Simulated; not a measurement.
**Forms of SiSnTeSe₃: one energy to predict**

These are results of DFT PBE, scalar-relativistic, plane waves, PAW, not measurements. Settings: cutoff 420 eV, Γ-centred meshes spaced at most about 0.3 Å⁻¹, and about 0.25 Å⁻¹ or finer for metals (2π included), Gaussian smearing. No spin polarisation.

All energies are static (0 K, no zero-point motion). Rows are sorted by volume; energies count from the lowest form computed. Coordination counts Se atoms around Si, Sn and Te (those within 1.25 times the shortest such distance or 1.15 times the sum of covalent radii, 1.27 where that leaves under three; a plus sign parts nearer from farther groups; the shortest distance is added where it exceeds 1.18 times the sum of covalent radii).

| row | form | source | atoms | coordination | V (Å³/atom) | gap on mesh (eV) | ΔE (meV/atom) |
| --- | --- | --- | --- | --- | --- | --- | --- |
| 1 | P-6m2 | invented | 6 | Si 6 from 3.2 Å, Sn 12 from 3.9 Å, Te 6 from 3.2 Å | 25.2 | 0 | 321 |
| 2 | P3m1 | invented | 6 | Si 3+3, Sn 6 from 3.6 Å, Te 3+3 | 27.2 | 0 | 0 |
| 3 | P4/mmm | invented | 6 | Si 2, Sn 8 from 3.6 Å, Te 4+2 | 29.4 | 0 | ? |
| 4 | P4/mmm | invented | 6 | Si 2 from 2.9 Å, Sn 8+8 from 4.0 Å, Te 4 | 30.0 | 0 | 395 |
| 5 | P-6m2 | invented | 6 | Si 12 from 4.5 Å, Sn 3, Te 6 from 3.7 Å | 40.4 | 0 | 444 |

The cell of row 3:

```cif
data_structure
_symmetry_space_group_name_H-M 'P 1'
_symmetry_Int_Tables_number 1
_cell_length_a 4.0049
_cell_length_b 4.0049
_cell_length_c 10.9871
_cell_angle_alpha 90.000
_cell_angle_beta 90.000
_cell_angle_gamma 90.000
_cell_volume 176.23
loop_
_atom_site_label
_atom_site_type_symbol
_atom_site_fract_x
_atom_site_fract_y
_atom_site_fract_z
_atom_site_occupancy
Si1 Si 0.50000 0.50000 0.50000 1
Sn1 Sn 0.00000 0.00000 0.50000 1
Te1 Te 0.50000 0.50000 0.00000 1
Se1 Se 0.50000 0.50000 0.29288 1
Se2 Se 0.50000 0.50000 0.70712 1
Se3 Se 0.00000 0.00000 0.00000 1
```

Problem. Estimate the missing energy, and say where the row ranks.

Solution. 47 meV/atom, which puts it above row 2 and below row 1. The shortest distance is 2.28 Å (Si–Se) in row 3 and 2.50 Å (Si–Se) in the lowest form (row 2).

An observed structure of this formula, if there is one, may be missing.

No dispersion correction is applied, so the spacing and binding between layers, chains or molecules are poorly described (P-6m2 at 40.4 Å³/atom), and this can change margins and order among such cells. These runs have no spin–orbit coupling, which can matter for Te. The zero gap of P3m1, P4/mmm at 29.4 Å³/atom, P-6m2 at 40.4 Å³/atom may come from the functional, which often closes small gaps. Cells relaxed within their symmetry can be saddle points. Some structure types and database cells were kept out of the candidates from the start, so a known form may be missing.
